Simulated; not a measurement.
Start of a relaxation of Si3GeO8:

```
Si Ge O
1.0
     4.59690    0.00000    0.00000
     0.00000    4.59690    0.00000
     0.00000    0.00000    6.50100
Si Ge O
3 1 8
Direct
  0.00000 0.00000 0.00000
  0.50000 0.00000 0.25000
  0.00000 0.50000 0.75000
  0.50000 0.50000 0.50000
  0.75000 0.00000 0.12500
  0.25000 0.50000 0.62500
  0.50000 0.25000 0.37500
  0.00000 0.75000 0.87500
  0.50000 0.75000 0.37500
  0.00000 0.25000 0.87500
  0.25000 0.00000 0.12500
  0.75000 0.50000 0.62500
```

Method: DFT PBE, scalar-relativistic, plane waves, PAW. Cutoff 420 eV, Gaussian smearing, Γ-centred meshes. Cell and atoms relax first on a coarse mesh and then on a converged one. In between, the cell is made exact in the group found at 0.06 Å. The steps can't lower the symmetry of their start. No spin polarisation.

A guess keeps its type if space group and coordination stay and the shape of the cell changes little (axis ratios within about 15 %, angles within 6°); the volume may change.

Question: Will the relaxed cell still be of the starting type?

Answer: It keeps its type. The symmetry stays P-4m2 (No. 115). The volume per atom grows by 59.4 %, from 11.4 to 18.2 Å³. The shortest distance goes from 1.41 Å (Ge–O and Si–O) to 1.61 Å (Si–O). The ratio c/a of the conventional cell changes by a factor of 1.00. Counting neighbours within 15 % of an atom's shortest distance, the start has Ge 4, O 2, Si 4 and the end Ge 4, O 2, Si 4.

The zero of energy is the elements' standard structures at the same level (O₂ as a molecule); no fitted shifts are applied.

Question: At what energy does it end?

Answer: −2.435 eV/atom. A negative formation energy is needed for stability but isn't enough: competing phases decide.

The last run used a 4×4×4 mesh for its 12-atom cell and Gaussian smearing of 0.02 eV. A later test with randomly moved atoms led to a structure 41 meV/atom lower, so this end is a saddle point or a shallow minimum.

Wall-clock times with 12 atoms in the input, where recorded: PBE single point, 4.3 s; PBE cell relaxation (2 runs), 29 to 79 s each. They ran on one thread of AMD EPYC 9R45 (Zen 5). Launch command: `dft run input.yaml --threads 1 --pin off --max-ram 2560MiB --backend cpu --events-out ev --progress --plain --runs-dir out`. Each time covers all that its run computed. The hosts were shared, and the program was a development build.
